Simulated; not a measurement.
**Structures of WS3: which is lowest?**

Plane-wave DFT with scalar-relativistic PAW potentials, cutoff 420 eV, Γ-centred meshes chosen by cell and gap, Gaussian smearing with energies taken to zero width. Every cell was relaxed (cell and atoms) in a run of its own, within the symmetry of its start. Functional: PBE.

Relaxed structures (starts from databases or built by putting these elements on another compound's sites):
A. P6_3/mmc, 8 atoms in the computed cell, a = 4.348 Å, c = 7.700 Å; sites (symmetry × multiplicity) W -6m2 × 2, S -6m2 × 2 + 3m. × 4; start: built
B. Pm-3m, 4 atoms in the computed cell, a = 4.682 Å; sites (symmetry × multiplicity) W m-3m × 1, S 4/mm.m × 3; start: built
C. P4/nmm, 8 atoms in the computed cell, a = 6.368 Å, c = 6.567 Å; sites (symmetry × multiplicity) W 4mm × 2, S ..2/m × 4 + 4mm × 2; start: built

Problem. Rank them by energy. Could pressure change the order?

Solution.
| structure | group | E − E(lowest) (meV/atom) | V (Å³/atom) | gap on mesh (eV) |
| --- | --- | --- | --- | --- |
| C | P4/nmm | 0.0 | 33.29 | 0.01 |
| B | Pm-3m | 77 | 25.66 | 0.00 |
| A | P6_3/mmc | 390 | 15.76 | 0.00 |

C is lowest, 77 meV/atom under B. B is denser by 7.63 Å³/atom, so pressure favours it: ΔE/ΔV, with ΔE in eV and 1 eV/Å³ = 160.2 GPa, gives about 1.6 GPa for equal enthalpy if both cells were rigid, a rough figure since the two compress differently. Without a dispersion term the weakly bound lowest cell is too large, so ΔV and this pressure are artefacts in part: a slight pressure closes the gap between layers first. Other structures may lie lower than all of these, and vibrations aren't counted.

Spin-orbit coupling is left out, which matters for the bands of heavy elements.

Timing: 3 timed runs behind this (PBE cell relaxation; inputs of 4 to 8 atoms) took 18 s to 2 min of wall time each, on 1 to 4 threads of various AMD EPYC, Arm Neoverse and Intel Xeon processors. Launch command of the longest: `dft run input.yaml --threads 1 --pin off --max-ram 2560MiB --backend cpu --events-out ev --progress --plain --runs-dir out`. The hosts were shared, so the times are rough. The program was a development build.
